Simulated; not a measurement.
Level of theory: DFT PBE, scalar-relativistic, plane waves, PAW. All cells share a 420 eV cutoff and Γ-centred k meshes spaced at most about 0.3 Å⁻¹ (about 0.25 or finer for metals, 2π included). No spin polarisation.

The zero of energy is the elements' standard structures at the same level; no fitted shifts are applied.

These are static total energies at zero pressure. Only the structures computed here compete, so a lower one can exist. Spin–orbit coupling, which can matter for Pb, is left out.

A search for Rb3Sr3Pb2 gave 6 distinct relaxed structures. Coordination counts all near atoms (those within 1.25 times the shortest distance at each site; a plus sign parts nearer from farther groups; a slash parts the counts of unlike sites). Cells relaxed within their symmetry can be saddle points.

**Question.** What is the best candidate for Rb3Sr3Pb2?

**Answer.** The one with space group P-62m (No. 189), reached from: random cell. It has a = 7.822 Å, c = 7.994 Å, 53.0 Å³/atom, no gap on the mesh. Around Rb lie 2 Pb at 3.81 Å, 4 Rb at 3.98 Å and 2 Sr at 4.42 Å; Sr has 2 Pb at 3.45 Å, 2 Sr at 4.26 Å and 2 Rb at 4.42 Å; Pb has 1 Pb at 3.14 Å, 3 Sr at 3.45 Å and 3 Rb at 3.81 Å. Its energy over the elements is −0.08 eV/atom. A negative formation energy is needed for stability but isn't enough: competing phases decide. An observed structure of this formula, if there is one, may be missing.

```cif
data_structure
_symmetry_space_group_name_H-M 'P-62m'
_symmetry_Int_Tables_number 189
_cell_length_a 7.8223
_cell_length_b 7.8223
_cell_length_c 7.9939
_cell_angle_alpha 90.000
_cell_angle_beta 90.000
_cell_angle_gamma 120.000
_cell_volume 423.60
loop_
_atom_site_label
_atom_site_type_symbol
_atom_site_symmetry_multiplicity
_atom_site_Wyckoff_symbol
_atom_site_fract_x
_atom_site_fract_y
_atom_site_fract_z
_atom_site_occupancy
Rb1 Rb 3 g 0.44387 0.00000 0.50000 1
Sr1 Sr 3 f 0.68575 0.00000 0.00000 1
Pb1 Pb 2 e 0.00000 0.00000 0.69666 1
```

**Question.** How much higher is the Pmmm structure with 47.3 Å³/atom and coordination Rb 12/4+8, Sr 4+8/8+4/12+2, Pb 13 (reached from: Y2In3Sn3 type (Pmmm))?

**Answer.** 43 meV/atom. It has no gap on its mesh.

**Question.** How much higher is the P-62m structure with 56.9 Å³/atom and coordination Rb 14, Sr 2, Pb 3 (reached from: Ti3In3Rh2 type (P-62m))?

**Answer.** 39 meV/atom. It has no gap on its mesh.
